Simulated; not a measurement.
**Zn started at a second open point in wurtzite ZnO, 97 atoms, charge +2**

All numbers come from an electronic-structure code (PAW, plane waves, no spin–orbit coupling) at the single k point (¼, ¼, ¼) without its symmetry partners. The atoms were relaxed with PBEsol in a fixed cell; other functionals are single points on those atoms unless said otherwise. The valence top and gap of the host come from its small cell on a dense mesh, with the band extrema sought between the mesh points, lined up by the mean potential, PBEsol gap 0.70 eV, HSE06 gap 2.53 eV, r²SCAN gap 1.24 eV. The charge correction uses an assumed dielectric constant of 8.3.

Relaxed structure:

```
CELL_PARAMETERS angstrom
9.68977 0.00000 0.00000
0.00000 11.18878 0.00000
0.00000 0.00000 10.42904
ATOMIC_POSITIONS crystal
Zn 0.16607 0.08141 0.24597
Zn 0.16586 0.08508 0.74768
Zn 0.00456 0.33063 0.24130
Zn 0.99865 0.33405 0.74842
Zn 0.49776 0.08449 0.24796
Zn 0.49809 0.08189 0.74892
Zn 0.32746 0.33060 0.24143
Zn 0.33298 0.33391 0.74853
Zn 0.16629 0.58336 0.25072
Zn 0.16608 0.58513 0.75183
Zn 0.99933 0.83476 0.24916
Zn 0.00131 0.83615 0.75012
Zn 0.83434 0.08451 0.24796
Zn 0.83361 0.08191 0.74895
Zn 0.66614 0.33291 0.25001
Zn 0.66570 0.32137 0.76266
Zn 0.49974 0.58400 0.25157
Zn 0.48775 0.59074 0.76440
Zn 0.33322 0.83473 0.24919
Zn 0.33086 0.83615 0.75008
Zn 0.83297 0.58400 0.25138
Zn 0.84430 0.59082 0.76407
Zn 0.66623 0.84104 0.24240
Zn 0.66611 0.83461 0.74923
Zn 0.00362 0.16139 0.49881
Zn 0.99920 0.16659 0.99564
Zn 0.32801 0.16131 0.49892
Zn 0.33243 0.16658 0.99570
Zn 0.16574 0.41926 0.50158
Zn 0.16588 0.41780 0.99491
Zn 0.99877 0.66687 0.50071
Zn 0.00179 0.66928 0.00501
Zn 0.66590 0.16752 0.49956
Zn 0.66581 0.16409 0.00290
Zn 0.47930 0.40509 0.48164
Zn 0.49805 0.41651 0.00543
Zn 0.33394 0.66678 0.50067
Zn 0.33025 0.66929 0.00510
Zn 0.16611 0.91208 0.49793
Zn 0.16598 0.91791 0.99854
Zn 0.85255 0.40557 0.48215
Zn 0.83362 0.41657 0.00526
Zn 0.66661 0.69091 0.48151
Zn 0.66610 0.66907 0.00646
Zn 0.49481 0.92330 0.49936
Zn 0.49860 0.91739 0.99688
Zn 0.83724 0.92322 0.49932
Zn 0.83342 0.91742 0.99693
Zn 0.66541 0.50250 0.59542
O 0.00052 0.16543 0.18457
O 0.99799 0.16890 0.68735
O 0.33163 0.16544 0.18463
O 0.33372 0.16881 0.68739
O 0.16607 0.41935 0.18390
O 0.16588 0.41823 0.68978
O 0.99874 0.66649 0.19372
O 0.00110 0.66863 0.68929
O 0.66607 0.16776 0.19156
O 0.66585 0.16462 0.68815
O 0.49845 0.41669 0.19550
O 0.50630 0.42112 0.68526
O 0.33399 0.66643 0.19380
O 0.33116 0.66860 0.68924
O 0.16631 0.91493 0.18746
O 0.16608 0.91876 0.68693
O 0.83371 0.41676 0.19528
O 0.82512 0.42131 0.68506
O 0.66635 0.66933 0.19660
O 0.66609 0.66112 0.68570
O 0.49753 0.91883 0.18593
O 0.49964 0.91537 0.68788
O 0.83499 0.91884 0.18598
O 0.83255 0.91539 0.68788
O 0.16583 0.07745 0.43543
O 0.16582 0.08392 0.93597
O 0.01160 0.32639 0.43204
O 0.99709 0.33514 0.93643
O 0.49890 0.08837 0.43738
O 0.50006 0.08410 0.93724
O 0.31986 0.32630 0.43216
O 0.33458 0.33510 0.93656
O 0.16631 0.58403 0.44059
O 0.16607 0.58555 0.94003
O 0.99690 0.83174 0.43870
O 0.99964 0.83322 0.93853
O 0.83282 0.08830 0.43737
O 0.83156 0.08412 0.93724
O 0.66601 0.34008 0.44517
O 0.66580 0.33382 0.94621
O 0.50718 0.58031 0.44724
O 0.49937 0.58419 0.94769
O 0.33530 0.83165 0.43874
O 0.33234 0.83317 0.93852
O 0.82571 0.58061 0.44689
O 0.83275 0.58425 0.94744
O 0.66602 0.85023 0.43303
O 0.66602 0.83210 0.93754
```

Chemical potentials μ are those of reference phases of the elements at zero temperature by the same functional (the usual solids, diamond for C, grey Sn, and the molecules H2, N2, O2, F2, Cl2, Br2 and S8).

| functional | E(defect) − E(host) − Σ nμ + q·E_VBM (eV) | monopole (eV) | alignment (eV) | formation energy at E_F = VBM (eV) | moment (μB) | wall time, shared host |
| --- | --- | --- | --- | --- | --- | --- |
| PBEsol | -0.81 | 0.94 | 0.18 | 0.31 | 0 (no spin) | 7.5 s on NVIDIA GB200 (relaxation) |

Question: Estimate the formation energy and moment that HSE06 gives on these atoms.

Answer: -1.57 eV at E_F = VBM (-2.73 eV before the monopole term 0.94 eV and the alignment 0.22 eV), moment 0 (no spin). r²SCAN gives 0.02 eV.

HSE06 one-electron levels near the gap (the ten most localised at most), from the host's valence top, not corrected for the charge's images:

| level (eV) | spin | filling | atoms sharing it | element of the atom with most weight |
| --- | --- | --- | --- | --- |
| -0.28 | both | 2.00 | 59.5 | spread |
| -0.27 | both | 2.00 | 67.0 | spread |
| -0.07 | both | 2.00 | 60.2 | spread |
| 0.00 | both | 2.00 | 59.1 | spread |

r²SCAN one-electron levels near the gap (the ten most localised at most), from the host's valence top, not corrected for the charge's images:

```csv
level (eV),spin,filling,atoms sharing it,element of the atom with most weight
-0.30,both,2.00,65.2,spread
-0.25,both,2.00,68.8,spread
-0.24,both,2.00,72.7,spread
-0.06,both,2.00,66.5,spread
0.02,both,2.00,64.9,spread
```

All elements are taken at their own reference at once; growth conditions shift these energies, within the limits that competing phases set.

One k point and a cell of this size can leave errors of several tenths of an eV in such numbers.
